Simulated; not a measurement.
# Rb2O (Fm-3m): G0W0 and the choice of datasets

```
O Rb
1.0
     0.00000    3.03300    3.03300
     3.03300    0.00000    3.03300
     3.03300    3.03300    0.00000
O Rb
1 2
Direct
  0.00000 0.00000 0.00000
  0.25000 0.25000 0.25000
  0.75000 0.75000 0.75000
```

Held fixed:

```yaml
orbitals: PBE
k_mesh: 4×4×4
empty_bands: 359
response_cutoff: 200 eV
frequencies: plasmon pole, fitted at 0 and 14.06i eV
q_→_0_term: analytic weight of Carrier, Rohra and Görling
band_sums: cut at the band count
spin-orbit_coupling: off
```

The gap is read from k = (0, -0.5, -0.5) to Γ, linearised, between the Kohn-Sham band edges among the points solved. The direct gap is read between the top filled and lowest empty Kohn-Sham band at Γ. ε∞ is the electronic dielectric constant on this mesh.

```tsv
datasets, wave cutoff	KS gap (eV)	G0W0 gap (eV)	direct at Γ (eV)	ε∞
all-electron, 3300 eV	2.73	3.69	5.20	3.8
hard PAW, 700 eV	2.73	3.69	5.20	3.8
hand-made PAW, accurate, 900 eV	2.73	?	?	?
hand-made PAW, 930 eV	2.73	3.70	5.24	3.8
JTH PAW, 700 eV	2.66	3.61	5.10	3.7
soft PAW (1st gen.), 420 eV	2.73	3.65	5.18	3.8
norm-conserving, 1240 eV	2.73	3.58	5.10	3.8
```

Q: Fill in the row for hand-made PAW, accurate, 900 eV.

A: G0W0 gap 3.70 eV, direct at Γ 5.25 eV, ε∞ 3.8.

The cell is a model at fixed atoms and needn't be the relaxed known crystal. Soft PAW datasets can miss an all-electron G0W0 gap by more than 5 %. With norm-conserving pseudopotentials the core–valence exchange is only approximate, which can shift gaps by tenths of an eV and RPA lattice constants by most of a per cent. Points k are given in fractions of the reciprocal vectors. The mesh is coarse, so these are values at the stated settings, not converged ones. Band sums or response are cut, so the gap isn't at its basis limit. The gap is read on the mesh, and the crystal's band edges can lie off it.
